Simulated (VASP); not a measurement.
# SnO₂, Mössbauer parameters: which settings are enough?

SnO₂, P4_2/mnm (no. 136), 6 atoms in the cell. PBE, Moessbauer parameters; PAW potentials Sn_d, O (PBE set). VASP 6.6.1.

Wanted: quadrupole splitting within 0.02 mm/s.

POSCAR:
```
SnO2
1.0
    4.7380000000      0.0000000000      0.0000000000
    0.0000000000      4.7380000000      0.0000000000
    0.0000000000      0.0000000000      3.1865000000
Sn O
2 4
Direct
    0.5000000000      0.5000000000      0.5000000000
    0.0000000000      0.0000000000      0.0000000000
    0.8071000000      0.1929000000      0.5000000000
    0.6929000000      0.6929000000      0.0000000000
    0.1929000000      0.8071000000      0.5000000000
    0.3071000000      0.3071000000      0.0000000000
```

The series start from ENCUT (eV): 600; k mesh: 7 × 7 × 10; EDIFF (eV): 1e-7; LREAL: no. Each series keeps the choices made before it, and each single choice may use up half of a tolerance.

## ENCUT (eV)

| ENCUT (eV) | Quadrupole splitting, largest deviation (mm/s) | SCF iterations | Time (s) |
|---|---|---|---|
| 400 | 0.000 | 15 | 12 |
| 500 | 0.000 | 15 | 14 |
| 600 | 0.000 | 15 | 23 |
| 700 | 0.000 | 15 | 28 |
| 800 | 0.000 | 15 | 38 |
| 1000 (reference) | 0.000 | 15 | 52 |

Chosen: 400, the loosest value from which every tighter one stays within half of the tolerance.

## k mesh

| k mesh | Quadrupole splitting, largest deviation (mm/s) | SCF iterations | Time (s) |
|---|---|---|---|
| 3 × 3 × 4 | 0.013 | 15 | 3.4 |
| 4 × 4 × 5 | 0.003 | 15 | 5.4 |
| 5 × 5 × 7 | 0.000 | 15 | 5.1 |
| 6 × 6 × 8 | 0.000 | 15 | 9.3 |
| 7 × 7 × 10 | 0.000 | 15 | 12 |
| 8 × 8 × 12 | 0.000 | 15 | 16 |
| 10 × 10 × 15 (reference) | 0.000 | 15 | 24 |

Chosen: 4 × 4 × 5.

## EDIFF (eV)

| EDIFF (eV) | Quadrupole splitting, largest deviation (mm/s) | SCF iterations | Time (s) |
|---|---|---|---|
| 0.0001 | 0.000 | 12 | 4.0 |
| 1e-5 | 0.000 | 12 | 3.8 |
| 1e-6 | 0.000 | 14 | 5.7 |
| 1e-7 | 0.000 | 15 | 5.4 |
| 1e-8 (reference) | 0.000 | 15 | 4.7 |

Chosen: 0.0001.

## LREAL

| LREAL | Quadrupole splitting, largest deviation (mm/s) | SCF iterations | Time (s) |
|---|---|---|---|
| no | 0.000 | 12 | 4.0 |
| Auto | 0.000 | 12 | 5.9 |

Chosen: no; no other choice that stays within half of the tolerance saves 30 % of the time.

## All choices together

| Input | Quadrupole splitting, largest deviation (mm/s) | Time (s) |
|---|---|---|
| defaults, on a 6 × 6 × 8 mesh (naive) | 0.000 | 4.3 |
| chosen settings | 0.004 | 4.0 |
| reference settings throughout | 0.000 | 158 |

The tolerance is met.

Values of the reference run: Quadrupole splitting: 0.5395, 0.5395 mm/s.

## The input

INCAR:
```
SYSTEM = SnO2
GGA = PE
PREC = Accurate
ENCUT = 400
EDIFF = 1E-4
LREAL = .False.
LASPH = .True.
ALGO = Normal
NELM = 120
LWAVE = .False.
LCHARG = .False.
ISMEAR = 0
SIGMA = 0.02
LEFG = .True.
QUAD_EFG = -132 -25.58
KPAR = 4
```

KPOINTS:
```
Automatic mesh
0
Gamma
  4 4 5
  0 0 0
```

Commands:
```
cat potpaw_PBE.64/Sn_d/POTCAR potpaw_PBE.64/O/POTCAR > POTCAR
mpirun -np 4 vasp_std > vasp.out
```

The naive input happens to agree within the tolerance here, in 4.3 s.

The chosen input took VASP 6.6.1 4.0 s on 4 cores (Intel Xeon 6975P-C (Granite Rapids)), a shared host.

## An input that fails: one k point for a small cell

It runs to its end, but against the unchanged starting input it is off by 3.938 mm/s in the quadrupole splitting.

k mesh: 7 × 7 × 10 becomes 1 × 1 × 1.

Changes against the starting input:
```
- KPAR = 4
```
